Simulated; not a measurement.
A trial structure of Al2O3 was built thus: 3-connected net, bridging atoms on its edges (I4_1/amd, No. 141). The dimensions are guesses.

Space group I4_1/amd:1 (No. 141). a = 13.706 Å, b = 13.706 Å, c = 9.130 Å, α = 90.00°, β = 90.00°, γ = 90.00°
```csv
atom,site,symmetry,x,y,z
Al,16h,.m.,0.0000,0.8333,0.0000
O,8c,.2/m.,0.0000,0.7500,0.1250
O,16g,..2,0.9166,0.9166,0.0000
```

These are results of an electronic-structure code, DFT PBE, scalar-relativistic, plane waves, PAW, not measurements. Cutoff 420 eV, Gaussian smearing, Γ-centred meshes. Cell and atoms relax first on a coarse mesh and then on a converged one. In between, the cell is made exact in the group found at 0.06 Å. The steps can't lower the symmetry of their start. No spin polarisation.

A guess keeps its type if space group and coordination stay and the shape of the cell changes little (axis ratios within about 15 %, angles within 6°); the volume may change.

Task: Will the relaxed cell still be of the starting type?

Result: It keeps its type. The symmetry stays I4_1/amd (No. 141). The volume per atom grows by 17.6 %, from 42.9 to 50.4 Å³. The shortest distance goes from 1.61 Å (Al–O) to 1.68 Å (Al–O). The ratio c/a of the conventional cell changes by a factor of 0.90. Counting neighbours within 15 % of an atom's shortest distance, the start has Al 3, O 2 and the end Al 3, O 2.

Formation energies are uncorrected and refer to the elements' standard structures at the same level (O₂ as a molecule).

Task: At what energy does it end?

Result: −2.393 eV/atom.

The last run used a 4×4×4 mesh for its 20-atom cell and Gaussian smearing of 0.02 eV. Symmetry constrained the relaxation, so the result can be a saddle point. Another cell of Al2O3 relaxed alike, in R32, lies 176 meV/atom lower, so this cell isn't the stable form at this level.

Wall-clock times, where recorded: PBE single point (20 atoms), 3.9 s; PBE cell relaxation (3 runs, 5 to 20 atoms), 11 s to 1.7 min each. They ran on one thread of AMD EPYC 9R45 (Zen 5) or Arm Neoverse V1. Launch command: `dft run input.yaml --threads 1 --pin off --max-ram 2560MiB --backend cpu --events-out ev --progress --plain --runs-dir out`. Each time covers all that its run computed. The hosts were shared, so the times are rough. The program was a development build.
